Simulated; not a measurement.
# Transmission past a defect: Cr wire along [110], 5 atoms a period, Au and Au in place of neighbours Cr and Cr, part 2 of 5

Wanted: the relaxed defect and the transmission past it, beside the channels of the perfect wire.

DFT PBE, plane waves, PAW; relaxation of a wire's period (the session's first sound run).

So far. Step 2 (The relaxed wire): The cell's length comes to 2.847 Å with an absolute moment of 16.80 μB a cell. That is -29 % against the start, more than a small adjustment. 6 contacts a cell pass between under 1.1 and over 1.27 times the sum of covalent radii, so the wire has rearranged from the shape that names it.

## Step 3: Bands of the perfect wire

This step: DFT PBE, plane waves, PAW; channels and complex bands of a perfect wire.

At the relaxed period the Bloch states of the perfect wire are found at each energy: those that move forward count the open channels, and those that decay describe how a disturbance dies away inside the wire itself. An energy step of 0.05 eV is too coarse for the program's thermal average, and saves time.

The input, input.yaml:

```yaml
crystal:
  lattice:
    - [9.65, 0.0, 0.0]
    - [0.0, 8.815, 0.0]
    - [0.0, 0.0, 2.8466497477]
  atoms:
    - { symbol: Cr, position: [0.455529715, 0.421395408, 0.0], spin: -2.34 }
    - { symbol: Cr, position: [0.25329273, 0.472997669, 0.5], spin: 3.39 }
    - { symbol: Cr, position: [0.54142626, 0.619932774, 0.5], spin: 2.66 }
    - { symbol: Cr, position: [0.661428206, 0.333021413, 0.5], spin: 2.85 }
    - { symbol: Cr, position: [0.735991483, 0.538416623, 0.0], spin: -2.73 }
magnetization:
  spin_polarized: true
kpoints:
  mp_grid: { grid: [1, 1, 29] }
scf:
  occupations: { method: fermi_dirac, width: 0.05 }
hamiltonian:
  xc: pbe
output:
  transmission:
    e_range: [-1.5, 1.5]
    de: 0.05
    kmesh: [1, 1]
    reduced_basis: true
    leads: [[0, 0]]
basis:
  ecutwfc: "340 eV"
```

Started as:

```sh
$ dft run input.yaml --threads 8 --pin off --max-ram 16384MiB --backend cpu --events-out ev --progress --plain --runs-dir out
```

Numbers of over 12 decimals in the logs are rounded to 6 here.

Log:

```text
Warning: basis.ecutwfc = 340 eV is below the records' recommended 420 eV, and the density's cutoff is lower with it unless basis.ecutrho_ratio is high enough to keep the records' density cutoff: compare with a run at a higher cutoff
[...]
Crystal: 5 atoms, lattice volume = 242.150 Å³
Basis set: ecut = 340 eV, 3467 PW (Γ)
Bands: 51, of which v1, the nominal top of the filled ones, is band 35 counted from 1 (34 counted from 0)
Symmetry: 2 space group operations
[...]
k-points: 15 of 29
[...]
Starting moments: Σ|m| = 13.97 μB on 5 of 5 sites
[...]
SCF iter   1: F=—  HF=-16886.767739 eV  |F-HF|=—  |Δ(HF+E_count)|=         —  Δρ=4.64e-2 (↑4.64e-2 ↓4.63e-2)  dr2=2.38e1  dr2_m=1.23e0  M=4.070 μB ∫|m|=10.977 μB  β_m=0.30  ethr=3.10e-3  ⟨swp⟩=8.1  Hψ=6524  notcnv=0  defer=2
[...]
SCF iter  14: F=-16879.868305 eV  HF=-16879.868305 eV  |F-HF|=3.25e-8  |Δ(HF+E_count)|=   1.25e-8  Δρ=3.00e-6 (↑3.00e-6 ↓1.00e-6)  dr2=4.29e-8  dr2_m=4.75e-9  M=4.933 μB ∫|m|=16.803 μB  ethr=9.36e-11  ⟨swp⟩=9.4  Hψ=6035  notcnv=0
SCF 1 converged in 14 iterations: F = -16879.868305 eV  dr2 = 4.29e-8
[...]
transmission: 8 of 48 steps passed
transmission: 12 of 48 steps passed
[...]
transmission: 48 of 48 steps passed
SCF converged after 14 iterations
Magnetization: 4.9334 μB (37.4667 up, 32.5333 down)
Absolute magnetization: 16.8035 μB (∫|ρ↑−ρ↓|, with the PAW one-centre terms)
[...]
Per-site moments (μB) at R_I (Å): [(-2.340577, 0.991357), (3.391463, 1.013899), (2.662407, 0.991357), (2.853106, 0.995289), (-2.730797, 0.995289)]
Free energy (F): -16879.868305 eV
[...]
Internal energy: -16879.832781 eV  (E = F + TS)
E sigma→0 (E₀):  -16879.850543 eV
Entropy (-TS):   -0.035525 eV (-7.105 meV/atom)
Fermi energy:    1.999179 eV
[...]
--- Band table (eV; the first three rows and the last of 30) ---
  k-point 0 ↑: bands = [... 31 lower, 1.0183, 1.0491, 1.2737, 1.4286, 1.4694, 1.5343, 1.6068, 1.8659, ... 12 higher]
  k-point 1 ↑: bands = [... 31 lower, 0.9940, 1.0296, 1.2808, 1.3957, 1.4326, 1.5465, 1.6775, 1.8186, ... 12 higher]
  k-point 2 ↑: bands = [... 31 lower, 0.9851, 1.0167, 1.2685, 1.3243, 1.3646, 1.6059, 1.7164, 1.8224, ... 12 higher]
  k-point 14 ↓: bands = [... 31 lower, 2.2110, 2.6351, 2.7669, 3.2597, 3.4463, 3.4633, 3.6988, 3.8299, ... 12 higher]
--- Transmission ---
  basis      : 607 plane waves across, 4 finite elements along
  points     : 1, standing for a mesh of 1 x 1
  energies   : 61 from -1.500000 to 1.500000 eV about the Fermi level, 0.050000 eV apart; the leads are filled to 0.000000 eV, and channels, transmission and decay are at 0.000000 eV
  crystal 0  : Cr5, at the sites [0, 0], period 2.8466 Å: whole cells are its period
    offset         : up to 0.0000 Å between an atom of the period and one for which it stands
    channels       : 5.000000e0 up, 3.000000e0 down
    conductance    : none, the energies end too early or step too widely for 300 K: set another output.transmission.e_range or a lower de, or, where they end at an eighth of basis.ecutwfc, a higher one
```

Run time: 63 s. Hardware: 8 threads of Arm Neoverse V2, shared host; peak memory 2.1 GiB.

The column dr2 measures how far the density is from self-consistency, as an energy; F and HF (Harris–Foulkes) agree once it is small.

Numbers from this step:

```yaml
energy_at_zero_smearing: -16879.8505 eV
total_moment: 4.933 μB
channels_at_the_energy_nearest_the_fermi_level_spin_up: 5
channels_at_the_energy_nearest_the_fermi_level_spin_down: 3
band_gap: 0 eV
```

Open channels of the lead against energy, zero at the Fermi level:

| energy (eV) | spin up | spin down |
| --- | --- | --- |
| -1.50 | 5 | 5 |
| -1.40 | 5 | 5 |
| -1.35 | 4 | 6 |
| -1.25 | 8 | 5 |
| -1.20 | 3 | 6 |
| -1.10 | 6 | 5 |
| -1.00 | 7 | 5 |
| -0.95 | 5 | 4 |
| -0.85 | 5 | 3 |
| -0.75 | 7 | 2 |
| -0.70 | 6 | 4 |
| -0.60 | 5 | 4 |
| -0.55 | 6 | 2 |
| -0.45 | 6 | 3 |
| -0.35 | 4 | 3 |
| -0.30 | 3 | 3 |
| -0.20 | 5 | 3 |
| -0.10 | 4 | 3 |
| -0.05 | 4 | 3 |
| 0.00 | 5 | 3 |
| 0.05 | 5 | 3 |
| 0.10 | 4 | 3 |
| 0.20 | 4 | 3 |
| 0.30 | 4 | 2 |
| 0.35 | 3 | 2 |
| 0.45 | 3 | 2 |
| 0.55 | 3 | 2 |
| 0.60 | 3 | 2 |
| 0.70 | 3 | 1 |
| 0.75 | 3 | 1 |
| 0.85 | 2 | 2 |
| 0.95 | 3 | 2 |
| 1.00 | 3 | 2 |
| 1.10 | 3 | 2 |
| 1.20 | 2 | 3 |
| 1.25 | 2 | 4 |
| 1.35 | 4 | 2 |
| 1.40 | 4 | 5 |
| 1.50 | 3 | 3 |

Spin up; the slowest values at each energy, most degenerate partners merged, listed up to 1.5 1/Å. Im kz of the slowest decaying states against energy, zero at the Fermi level:

| energy (eV) | decay 1 (Å⁻¹) | decay 2 (Å⁻¹) | decay 3 (Å⁻¹) | decay 4 (Å⁻¹) |
| --- | --- | --- | --- | --- |
| -1.50 | 0.0136 | 0.0625 | 0.187 | 0.286 |
| -1.35 | 0.0141 | 0.0548 | 0.115 | 0.190 |
| -1.20 | 0.0301 | 0.0794 | 0.115 | 0.135 |
| -1.05 | 0.0867 | 0.0937 | 0.186 | 0.186 |
| -0.90 | 0.0800 | 0.0838 | 0.148 | 0.222 |
| -0.75 | 0.0722 | 0.185 | 0.254 | 0.363 |
| -0.60 | 0.0195 | 0.133 | 0.148 | 0.173 |
| -0.45 | 0.0253 | 0.188 | 0.296 | 0.332 |
| -0.30 | 0.0173 | 0.0931 | 0.209 | 0.333 |
| -0.15 | 0.129 | 0.219 | 0.321 | 0.334 |
| 0.00 | 0.153 | 0.239 | 0.334 | 0.405 |
| 0.15 | 0.118 | 0.170 | 0.260 | 0.331 |
| 0.30 | 0.182 | 0.269 | 0.323 | 0.375 |
| 0.45 | 0.0857 | 0.187 | 0.264 | 0.309 |
| 0.60 | 0.118 | 0.187 | 0.240 | 0.286 |
| 0.75 | 0.132 | 0.175 | 0.182 | 0.252 |
| 0.90 | 0.0920 | 0.142 | 0.196 | 0.271 |
| 1.05 | 0.0533 | 0.130 | 0.132 | 0.237 |
| 1.20 | 0.0788 | 0.0881 | 0.157 | 0.238 |
| 1.35 | 0.097 | 0.153 | 0.237 | 0.246 |
| 1.50 | 0.0158 | 0.0601 | 0.108 | 0.226 |

Spin down; the slowest values at each energy, most degenerate partners merged, listed up to 1.5 1/Å. Table of Im kz of the slowest decaying states by energy, zero at the Fermi level:

| energy (eV) | decay 1 (Å⁻¹) | decay 2 (Å⁻¹) | decay 3 (Å⁻¹) | decay 4 (Å⁻¹) |
| --- | --- | --- | --- | --- |
| -1.50 | 0.0901 | 0.259 | 0.281 | 0.463 |
| -1.40 | 0.0522 | 0.0948 | 0.274 | 0.482 |
| -1.25 | 0.0196 | 0.183 | 0.402 | 0.502 |
| -1.15 | 0.132 | 0.145 | 0.511 | 0.534 |
| -1.00 | 0.111 | 0.170 | 0.225 | 0.484 |
| -0.90 | 0.224 | 0.230 | 0.239 | 0.321 |
| -0.80 | 0.0196 | 0.149 | 0.215 | 0.259 |
| -0.65 | 0.0372 | 0.182 | 0.305 | 0.323 |
| -0.55 | 0.0204 | 0.0832 | 0.171 | 0.341 |
| -0.40 | 0.133 | 0.229 | 0.385 | 0.395 |
| -0.30 | 0.156 | 0.265 | 0.373 | 0.407 |
| -0.20 | 0.173 | 0.290 | 0.424 | 0.432 |
| -0.05 | 0.191 | 0.313 | 0.438 | 0.444 |
| 0.00 | 0.196 | 0.318 | 0.434 | 0.448 |
| 0.05 | 0.200 | 0.321 | 0.429 | 0.452 |
| 0.20 | 0.210 | 0.322 | 0.414 | 0.440 |
| 0.30 | 0.0483 | 0.214 | 0.315 | 0.401 |
| 0.40 | 0.0731 | 0.216 | 0.301 | 0.384 |
| 0.55 | 0.0812 | 0.210 | 0.264 | 0.330 |
| 0.65 | 0.0696 | 0.186 | 0.221 | 0.279 |
| 0.80 | 0.0433 | 0.118 | 0.191 | 0.203 |
| 0.90 | 0.161 | 0.234 | 0.268 | 0.290 |
| 1.00 | 0.141 | 0.277 | 0.286 | 0.287 |
| 1.15 | 0.102 | 0.230 | 0.249 | 0.344 |
| 1.25 | 0.159 | 0.209 | 0.279 | 0.325 |
| 1.40 | 0.116 | 0.130 | 0.268 | 0.310 |
| 1.50 | 0.0462 | 0.106 | 0.146 | 0.193 |

At the computed energy nearest the Fermi level there are 5 spin-up and 3 spin-down channels.

(Part 2 of 5 ends here.)

[Logs are printed without paths, hosts, clocks, repeated set-up lines and the standing remarks that a program may print on its own settings, such as how far it seeks lower states.]

[Hosts, paths, dates, database ids (printed as entryN), source tags and the programs' standing remarks are cut or masked in the printed files.]
